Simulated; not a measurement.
**BiTe (CsCl type): a single-point run**

The task is a single-point run on BiTe (CsCl type). The structure is shown as the input types it.

Program: an electronic-structure code. Level of theory: DFT r2SCAN, scalar-relativistic, plane waves, PAW. These are calculated values, not measurements.

1 further run of the same task is left out (it didn't finish).

**1. The starting structure**

Symmetry: Pm-3m, No. 221, cubic system. Conventional cell: a = 3.904 Å, b = 3.904 Å, c = 3.904 Å, α = 90.00°, β = 90.00°, γ = 90.00°. Around Bi (site symmetry m-3m) lie 8 Te at 3.38 Å. Te (site symmetry m-3m) has 8 Bi at 3.38 Å as nearest neighbours.

Coordinates:

```
CELL_PARAMETERS angstrom
3.90413 0.00000 0.00000
0.00000 3.90413 0.00000
0.00000 0.00000 3.90413
ATOMIC_POSITIONS crystal
Bi 0.00000 0.00000 0.00000
Te 0.50000 0.50000 0.50000
```

**2. The run**

input.yaml reads:

```yaml
crystal:
  lattice:
    - [3.9041326898, 0.0, 0.0]
    - [0.0, 3.9041326898, 0.0]
    - [0.0, 0.0, 3.9041326898]
  atoms:
    - { symbol: Bi, position: [0.0, 0.0, 0.0] }
    - { symbol: Te, position: [0.5, 0.5, 0.5] }
basis:
  ecutwfc: 500
  ecutrho_ratio: 4
kpoints:
  mp_grid: { grid: [10, 10, 10] }
hamiltonian:
  xc: r2scan
scf:
  occupations: { method: gaussian, width: 0.05 }
  max_iter: 75
output:
  forces: true
  stress: true
magnetization:
  spin_polarized: true
  initial_magnetization: 7
```

Command:

```bash
$ dft run input.yaml --threads 2 --pin off --max-ram 2662MiB --backend cpu --events-out ev --progress --plain --runs-dir out
```

Q: Will this input give a usable result? If not, why, and what should change?

This run ends as converged, with warnings (seeded moment not kept, stability check not made). Its log warns: «the starting moments were not kept: the SCF closed with an absolute magnetisation of 1.0e-5 μB, where they sum to 7 μB in size (2 sites) ...»

In the input, magnetization.spin_polarized is true; magnetization.initial_magnetization is 7. The risk: unrealistic starting moment. The run ends with a total moment of 0.00 μB. It still converged here, which does not make the setting sound.

To check: delete magnetization.spin_polarized and magnetization.initial_magnetization (the default then holds).

Of two timed runs behind this (inputs of 2 atoms), the shorter took 3.9 s of wall time and the longer 20 s, on 2 threads of Arm Neoverse V2. Among them: r2SCAN single point, 3.9 s. The hosts were shared, so the times are rough. The program was a development build.
